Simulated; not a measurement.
## Relaxing scandium (bcc)

Theory: DFT, r2SCAN, plane waves (500 eV) with PAW, scalar-relativistic. The PAW files were generated under PBE, with cores re-solved for the functional.

k-point mesh 12×12×12, Fermi-Dirac smearing 0.05 eV, starting moments 1.00 μB. Cell and atoms relax.

Starting structure:

```yaml
crystal:
  lattice:
    - [-1.8420678645, 1.8420678645, 1.8420678645]
    - [1.8420678645, -1.8420678645, 1.8420678645]
    - [1.8420678645, 1.8420678645, -1.8420678645]
  atoms:
    - { symbol: Sc, position: [0.0, 0.0, 0.0], spin: 1.0 }
hamiltonian:
  xc: r2scan
  pseudopotentials:
    kind: paw
    paw:
      Sc: "pseudopotentials/Sc.paw"
basis:
  ecutwfc: 500
  fft_grid_basis: typed
kpoints:
  mp_grid: { grid: [12, 12, 12], shift: [0, 0, 0] }
magnetization:
  spin_polarized: true
scf:
  occupations: { method: fermi_dirac, width: 0.05 }
relax:
  max_steps: 60
  f_tol: 0.01
  cell: {}
```

What cell does the relaxation end in?

Im-3m (spin ignored) with a = 3.692 Å; 25.17 Å³ per atom against 25.00 at the start (0.7 %).

How much energy does the relaxation gain?

0.2 meV per atom.

Which magnetic state does it end in?

ferromagnetic, net 0.53 μB per atom; moments 0.31 μB.

Time and hardware: a run of the r2SCAN relaxation behind this took 11 s (wall time) on 2 threads of Arm Neoverse V1, with a peak memory of 0.37 GiB. The command was `dft run input.yaml --threads 2 --pin off --max-ram 6144MiB --backend cpu --events-out ev --progress --plain --runs-dir out`. The host was shared, and the program was a development build.
